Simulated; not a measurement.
**BaHg (CsCl type): other levels of theory at one geometry**

One table from this session's results is given with a row withheld; the runs are named, their logs left out.

Program: an electronic-structure code. Level of theory: DFT at several levels, plane waves, PAW. These are calculated values, not measurements.

3 further runs of the same task are left out: 1 for a known fault of the program, 2 that didn't finish. Runs told in other sessions of the task aren't counted.

## The structure to begin with

Symmetry: Pm-3m, No. 221, cubic system. Conventional cell: a = 4.206 Å, b = 4.206 Å, c = 4.206 Å, α = 90.00°, β = 90.00°, γ = 90.00°. Ba (site symmetry m-3m) has 8 Hg at 3.64 Å in its first shell of neighbours. Around Hg (site symmetry m-3m) lie 8 Ba at 3.64 Å.

Coordinates:

```
CELL_PARAMETERS angstrom
4.20638 0.00000 0.00000
0.00000 4.20638 0.00000
0.00000 0.00000 4.20638
ATOMIC_POSITIONS crystal
Ba 0.00000 0.00000 0.00000
Hg 0.50000 0.50000 0.50000
```

This cell comes from an earlier session at PBE: 37.213 Å³/atom at -0.01 GPa, on a 8×8×8 mesh, a metal on this mesh.

Levels to run: PBE+SOC; r²SCAN; PBEsol; LDA. Hardware: 2 threads of Arm Neoverse V2, shared host.

The first run:

The input, input.yaml:

```yaml
crystal:
  lattice:
    - [4.2063766515, 0.0, 0.0]
    - [0.0, 4.2063766515, 0.0]
    - [0.0, 0.0, 4.2063766515]
  atoms:
    - { symbol: Ba, position: [0.0, 0.0, 0.0] }
    - { symbol: Hg, position: [0.5, 0.5, 0.5] }
basis:
  ecutwfc: 420
  ecutrho_ratio: 4
kpoints:
  mp_grid: { grid: [8, 8, 8] }
hamiltonian:
  xc: pbe
scf:
  occupations: { method: gaussian, width: 0.05 }
output:
  forces: true
  stress: true
  eigenvalues: true
  populations: true
  dos: { projected: true, de: 0.02 }
  write_density: true
  write_potential: true
  elf: true
  volumetric_format: npy
magnetization:
  noncollinear: true
  spin_orbit: true
```

Started as:

```bash
$ dft run input.yaml --threads 2 --pin off --max-ram 2662MiB --backend cpu --events-out ev --progress --plain --runs-dir out
```

Steps of the session up to this table: PBE+SOC; r²SCAN; PBEsol; LDA.

One of the session's tables, all rows but one given; the rest of the session is left out.

```
  level  pressure (GPa)
    PBE             0.0
    LDA               ?
 PBEsol            -1.9
PBE+SOC            -0.3
 r²SCAN            -0.8
```

Q: Estimate the row for LDA from the others.

The run gave: pressure (GPa): -3.2. In the column «pressure (GPa)» it is the lowest.

The pressure runs from -3.2 GPa (LDA) to 0.0 GPa (PBE); a negative pressure means that level wants a smaller cell, a positive one a larger cell. Total energies of different levels have different zeros and can't be compared.

Wall-clock times with 2 atoms in the input: LDA single point, 1.7 s; PBEsol single point, 1.7 s; r2SCAN single point, 4.2 s; PBE single point, 9.4 s; PBE single point with spin-orbit coupling, 14 s. They ran on 2 threads of Arm Neoverse V2. This isn't a like-for-like benchmark. The machines were shared, and the program was a development build.
